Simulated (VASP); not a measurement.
# La2O3 in VASP: work function with PBEsol

Aim: the work function of La2O3 with PBEsol.

Program: VASP 6.6.1. These are calculated values, not measurements. Logs are shortened: lines on timing, memory, paths and dates and some standing lists are left out, and cuts for length are marked.

## (1) The structure

The cell holds a slab with vacuum, 15 atoms: a = 3.895 Å, b = 3.895 Å, c = 30.424 Å, α = 90.00°, β = 90.00°, γ = 120.00°.

The cell was built by a generator and needn't be a form met in nature.

## (2) Work function, PBEsol

Input file INCAR:

```
SYSTEM = La2O3
  ALGO = Normal
  DIPOL = 0.5 0.5 0.500
  EDIFF = 1E-6
  ENCUT = 520
  GGA = PS
  IDIPOL = 3
  ISIF = 2
  ISMEAR = 0
  KPAR = 4
  LASPH = .True.
  LCHARG = .True.
  LDIPOL = .True.
  LREAL = .False.
  LVACPOTAV = .True.
  LVHAR = .True.
  LWAVE = .False.
  NELM = 60
  PREC = Accurate
  SIGMA = 0.03
```

Input file KPOINTS:

```
k-points
0
Gamma
  8 8 1
  0 0 0
```

Input file POSCAR:

```
La2O3                                   
1.0
    3.8945689300      0.0000000000      0.0000000000
   -1.9472844600      3.3727956500      0.0000000000
    0.0000000000      0.0000000000     30.4237548400
  O               La            
     9     6
Direct
     0.3333330000000032    0.6666669999999968    0.2315905867603505
     0.0000000000000000    0.0000000000000000    0.3008746604187911
     0.6666669999999968    0.3333330000000032    0.3711327767527182
     0.3333330000000032    0.6666669999999968    0.4291318205201541
     0.0000000000000000    0.0000000000000000    0.5000000000000000
     0.6666669999999968    0.3333330000000032    0.5708681794798459
     0.3333330000000032    0.6666669999999968    0.6288672232472818
     0.0000000000000000    1.0000000000000000    0.6991253395812089
     0.6666669999999968    0.3333330000000032    0.7684094132396497
     0.6666669999999968    0.3333330000000032    0.2516144396756247
     0.3333330000000032    0.6666669999999968    0.3493876272054858
     0.6666669999999968    0.3333330000000032    0.4508993158743630
     0.3333330000000032    0.6666669999999968    0.5491006841256370
     0.6666669999999968    0.3333330000000032    0.6506123727945142
     0.3333330000000032    0.6666669999999968    0.7483855603243751
```

Potentials or basis: VASP PAW PBE potentials, release 64 (O, La).

The run is started by

```
$ cat potpaw_PBE.64/O/POTCAR potpaw_PBE.64/La/POTCAR > POTCAR
$ mpirun -np 4 vasp_std > vasp.out
```

OUTCAR:

```text
SYSTEM = La2O3
   EDIFF = 1E-6
   ENCUT = 520
   GGA = PS
   ISIF = 2
   ISMEAR = 0
   LASPH = .True.
   LREAL = .False.
   NELM = 60
   PREC = Accurate

 ion  position               nearest neighbor table
   1  0.333  0.667  0.232-  10 2.33  10 2.33  10 2.33
   2  0.000  0.000  0.301-  11 2.69  11 2.69  11 2.69  10 2.70  10 2.70  10 2.70
   3  0.667  0.333  0.371-  11 2.34  11 2.34  11 2.34  12 2.43
   4  0.333  0.667  0.429-  12 2.34  12 2.34  12 2.34  11 2.43
   5  0.000  0.000  0.500-  12 2.70  13 2.70  12 2.70  13 2.70  12 2.70  13 2.70
   6  0.667  0.333  0.571-  13 2.34  13 2.34  13 2.34  14 2.43
   7  0.333  0.667  0.629-  14 2.34  14 2.34  14 2.34  13 2.43
   8  0.000  0.000  0.699-  14 2.69  14 2.69  14 2.69  15 2.70  15 2.70  15 2.70
   9  0.667  0.333  0.768-  15 2.33  15 2.33  15 2.33
  10  0.667  0.333  0.252-   1 2.33   1 2.33   1 2.33   2 2.70   2 2.70   2 2.70
  11  0.333  0.667  0.349-   3 2.34   3 2.34   3 2.34   4 2.43   2 2.69   2 2.69   2 2.69
  12  0.667  0.333  0.451-   4 2.34   4 2.34   4 2.34   3 2.43   5 2.70   5 2.70   5 2.70
  13  0.333  0.667  0.549-   6 2.34   6 2.34   6 2.34   7 2.43   5 2.70   5 2.70   5 2.70
  14  0.667  0.333  0.651-   7 2.34   7 2.34   7 2.34   6 2.43   8 2.69   8 2.69   8 2.69
  15  0.333  0.667  0.748-   9 2.33   9 2.33   9 2.33   8 2.70   8 2.70   8 2.70

  LATTYP: Found a hexagonal cell.
 ALAT       =     3.8945689300
 C/A-ratio  =     7.8118414096

  Lattice vectors:

 A1 = (   3.8945689300,   0.0000000000,   0.0000000000)
 A2 = (  -1.9472844600,   3.3727956500,   0.0000000000)
 A3 = (   0.0000000000,   0.0000000000,  30.4237548400)

Analysis of symmetry for initial positions (statically):
=====================================================================
 Subroutine PRICEL returns:
 Original cell was already a primitive cell.

 Routine SETGRP: Setting up the symmetry group for a
 hexagonal supercell.

 Subroutine GETGRP returns: Found 12 space group operations
 (whereof 12 operations were pure point group operations)
 out of a pool of 24 trial point group operations.

The static configuration has the point symmetry D_3d.

Analysis of symmetry for dynamics (positions and initial velocities):
=====================================================================
 Subroutine PRICEL returns:
 Original cell was already a primitive cell.

 Routine SETGRP: Setting up the symmetry group for a
 hexagonal supercell.

 Subroutine GETGRP returns: Found 12 space group operations
 (whereof 12 operations were pure point group operations)
 out of a pool of 24 trial point group operations.

The dynamic configuration has the point symmetry D_3d.

 Subroutine INISYM returns: Found 12 space group operations
 (whereof 12 operations are pure point group operations),
 and found     1 'primitive' translations

----------------------------------------------------------------------------------------

                                     Primitive cell

  volume of cell :     399.6338

  direct lattice vectors                    reciprocal lattice vectors
     3.894568930  0.000000000  0.000000000     0.256767827  0.148244973  0.000000000
    -1.947284460  3.372795650  0.000000000     0.000000000  0.296489946  0.000000000
     0.000000000  0.000000000 30.423754840     0.000000000  0.000000000  0.032869053

  length of vectors
     3.894568930  3.894568945 30.423754840     0.296489947  0.296489946  0.032869053

  position of ions in fractional coordinates (direct lattice)
     0.333333000  0.666667000  0.231590587
     0.000000000  0.000000000  0.300874660
     0.666667000  0.333333000  0.371132777
     0.333333000  0.666667000  0.429131821
     0.000000000  0.000000000  0.500000000
     0.666667000  0.333333000  0.570868179
     0.333333000  0.666667000  0.628867223
     0.000000000  0.000000000  0.699125340
     0.666667000  0.333333000  0.768409413
     0.666667000  0.333333000  0.251614440
     0.333333000  0.666667000  0.349387627
     0.666667000  0.333333000  0.450899316
     0.333333000  0.666667000  0.549100684
     0.666667000  0.333333000  0.650612373
     0.333333000  0.666667000  0.748385560

  ion indices of the primitive-cell ions
   primitive index   ion index
                 1           1
[... 35 lines left out ...]

 Subroutine IBZKPT returns following result:
 ===========================================

 Found     10 irreducible k-points:

 Following reciprocal coordinates:
            Coordinates               Weight
  0.000000  0.000000  0.000000      1.000000
  0.125000 -0.000000  0.000000      6.000000
  0.250000 -0.000000  0.000000      6.000000
  0.375000  0.000000  0.000000      6.000000
  0.500000 -0.000000  0.000000      3.000000
  0.125000  0.125000  0.000000      6.000000
  0.250000  0.125000  0.000000     12.000000
  0.375000  0.125000  0.000000     12.000000
  0.250000  0.250000  0.000000      6.000000
  0.375000  0.250000  0.000000      6.000000
   k-points           NKPTS =     10   k-points in BZ     NKDIM =     10   number of bands    NBANDS=     72
   number of dos      NEDOS =    301   number of ions     NIONS =     15
   total plane-waves  NPLWV = 216000
   dimension x,y,z NGX =    30 NGY =   30 NGZ =  240
   dimension x,y,z NGXF=    60 NGYF=   60 NGZF=  480
   ions per type =               9   6
   NGX,Y,Z   is equivalent  to a cutoff of  12.81, 12.81, 13.11 a.u.
   NGXF,Y,Z  is equivalent  to a cutoff of  25.61, 25.61, 26.23 a.u.
 SYSTEM =  La2O3
   PREC   = accura    normal or accurate (medium, high low for compatibility)
   ISTART =      0    job   : 0-new  1-cont  2-samecut
   ICHARG =      2    charge: 1-file 2-atom 10-const
   ISPIN  =      1    spin polarized calculation?
   LNONCOLLINEAR =      F non collinear calculations
   LSORBIT =      F    spin-orbit coupling
   LASPH  =      T    aspherical Exc in radial PAW
   ENCUT  =  520.0 eV  38.22 Ry    6.18 a.u.   7.24  7.24 56.57*2*pi/ulx,y,z
   NELM   =     60;   NELMIN=  2; NELMDL= -5     # of ELM steps
   EDIFF  = 0.1E-05   stopping-criterion for ELM
   LREAL  =      F    real-space projection
   EDIFFG = 0.1E-04   stopping-criterion for IOM
   NSW    =      0    number of steps for IOM
   IBRION =     -1    ionic relax: 0-MD 1-quasi-New 2-CG
   NFREE  =      0    steps in history (QN), initial steepest desc. (CG)
   ISIF   =      2    stress and relaxation
   ISYM   =      2    0-nonsym 1-usesym 2-fastsym
   POTIM  = 0.5000    time-step for ionic-motion
   TEBEG  =    0.0;   TEEND  =   0.0 temperature during run
   PSTRESS=    0.0 pullay stress
   NELECT =     120.0000    total number of electrons
   NUPDOWN=      -1.0000    fix difference up-down
   EMIN   =  10.00;   EMAX   =-10.00  energy-range for DOS
   EFERMI =   0.00;   METHOD = LEGACY
   ISMEAR =     0;   SIGMA  =   0.03  broadening in eV -4-tet -1-fermi 0-gaus
   EFERMI_NEDOS =   21; number of points for ismear=-14 and -15
   IALGO  =     38    algorithm
   IMIX   =      4    mixing-type and parameters
     AMIX     =   0.40;   BMIX     =  1.00
     AMIX_MAG =   1.60;   BMIX_MAG =  1.00
  volume/ion in A,a.u.               =      26.64       179.79
  Fermi-wavevector in a.u.,A,eV,Ry     =   1.096262  2.071635 16.351361  1.201791
  Thomas-Fermi vector in A             =   2.232601
   LORBIT       =      0    0 simple, 1 ext, 2 COOP (PROOUT), +10 PAW based schemes
   GGA     = PS    functional components
   LHFCALC =     F    Hartree Fock is set to
   AEXX    =    0.0000 exact exchange contribution
   IVDW    =     0    specifies the selected vdW correction
   LEPSILON=     F    determine dielectric tensor
   LRPA    =     F    only Hartree local field effects (RPA)
 non-spin polarized calculation
 Gauss-broadening in eV      SIGMA  =   0.03
  energy-cutoff  :      520.00
  volume of cell :      399.63
 maximum number of plane-waves:     10823
 NGX is ok and might be reduce to    30
   NGX = 15   NGY = 15   NGZ =113

 dipolmoment           0.000000      0.000000     -0.000000 electrons x Angstroem

 number of electron     119.9999977 magnetization

 dipolmoment           0.000000      0.000000      0.000000 electrons x Angstroem

 Free energy of the ion-electron system (eV)
  ---------------------------------------------------
  ext. energy  EPLUGINS =         0.00000000
  ---------------------------------------------------
  free energy    TOTEN  =      -129.88399253 eV

  energy without entropy =     -129.88399253  energy(sigma->0) =     -129.88399253

 E-fermi :   1.5650     XC(G=0):  -6.9076

 val. band max:        1.4068381962   @ k =   0.2500   0.2500   0.0000
 cond. band min:       5.3539519016   @ k =   0.5000  -0.0000   0.0000
 fundamental gap:      3.9471137054
 Fermi energy:         1.5649829768

 k-point     1 :       0.0000    0.0000    0.0000
  band No.  band energies     occupation
      1     -28.3874      2.00000
      2     -28.3870      2.00000
      3     -28.2048      2.00000
      4     -28.1360      2.00000
      5     -28.0336      2.00000
      6     -27.9797      2.00000
[... 739 lines left out ...]
     71       6.5411      0.00000
     72       6.5445      0.00000

------------------------ aborting loop because EDIFF is reached ----------------------------------------

  FORCE on cell =-STRESS in cart. coord.  units (eV):
  Direction    XX          YY          ZZ          XY          YZ          ZX
  --------------------------------------------------------------------------------------
  -------------------------------------------------------------------------------------
  Total       -4.2416007     -4.2416007     -0.4586362     -0.0000000      0.0000000     -0.0000000
  in kB      -17.0050583    -17.0050585     -1.8387245     -0.0000000      0.0000000     -0.0000000
  external PRESSURE =     -11.9496138 kB  Pullay stress =       0.0000000 kB

 VOLUME and BASIS-vectors are now :
 -----------------------------------------------------------------------------
  energy-cutoff  :      520.00
  volume of cell :      399.63
      direct lattice vectors                 reciprocal lattice vectors
     3.894568930  0.000000000  0.000000000     0.256767827  0.148244973  0.000000000
    -1.947284460  3.372795650  0.000000000     0.000000000  0.296489946  0.000000000
     0.000000000  0.000000000 30.423754840     0.000000000  0.000000000  0.032869053

 POSITION                                       TOTAL-FORCE (eV/Angst)
 -----------------------------------------------------------------------------------
     -0.00000      2.24853      7.04586        -0.000000      0.000000      0.003690
      0.00000      0.00000      9.15374        -0.000000      0.000000     -0.001147
      1.94729      1.12426     11.29125        -0.000000      0.000000      0.010698
     -0.00000      2.24853     13.05580         0.000000     -0.000000      0.006922
      0.00000      0.00000     15.21188        -0.000000      0.000000      0.000000
      1.94729      1.12426     17.36795        -0.000000      0.000000     -0.006922
     -0.00000      2.24853     19.13250        -0.000000     -0.000000     -0.010698
      0.00000      0.00000     21.27002        -0.000000      0.000000      0.001147
      1.94729      1.12426     23.37790         0.000000      0.000000     -0.003690
      1.94729      1.12426      7.65506         0.000000      0.000000      0.004919
     -0.00000      2.24853     10.62968        -0.000000      0.000000     -0.001657
      1.94729      1.12426     13.71805        -0.000000      0.000000      0.003909
     -0.00000      2.24853     16.70570         0.000000      0.000000     -0.003909
      1.94729      1.12426     19.79407         0.000000     -0.000000      0.001657
     -0.00000      2.24853     22.76870         0.000000      0.000000     -0.004919
 -----------------------------------------------------------------------------------
    total drift:                               -0.000000      0.000000      0.000000

  FREE ENERGIE OF THE ION-ELECTRON SYSTEM (eV)
  ---------------------------------------------------
  free  energy   TOTEN  =      -129.8839925313 eV

  energy  without entropy=     -129.8839925313  energy(sigma->0) =     -129.88399253

 vacuum level on the upper side and lower side of the slab         6.965         6.965
```

Run time: 3.5 min. Hardware: 4 MPI ranks of Intel Xeon 6975P-C (Granite Rapids), shared host; peak memory 0.6 GiB.

Results:

```
Free energy                            : -129.8840 eV
Largest force                          : 0.011 eV/Å
Band gap on the k mesh                 : 3.95 eV, indirect (least direct gap 4.00 eV)
Ionisation potential of the upper face : 5.56 eV
```

Forces in eV/Å, atoms in the order of the input:
```
O    0.000  0.000  0.004
O    0.000  0.000 -0.001
O    0.000  0.000  0.011
O    0.000  0.000  0.007
O    0.000  0.000  0.000
O    0.000  0.000 -0.007
O    0.000  0.000 -0.011
O    0.000  0.000  0.001
O    0.000  0.000 -0.004
La   0.000  0.000  0.005
La   0.000  0.000 -0.002
La   0.000  0.000  0.004
La   0.000  0.000 -0.004
La   0.000  0.000  0.002
La   0.000  0.000 -0.005
```

Caveat: the PAW data sets were made with another functional, which shifts forces and pressure a little; spin-orbit coupling is left out, which moves the levels of the heavy elements.
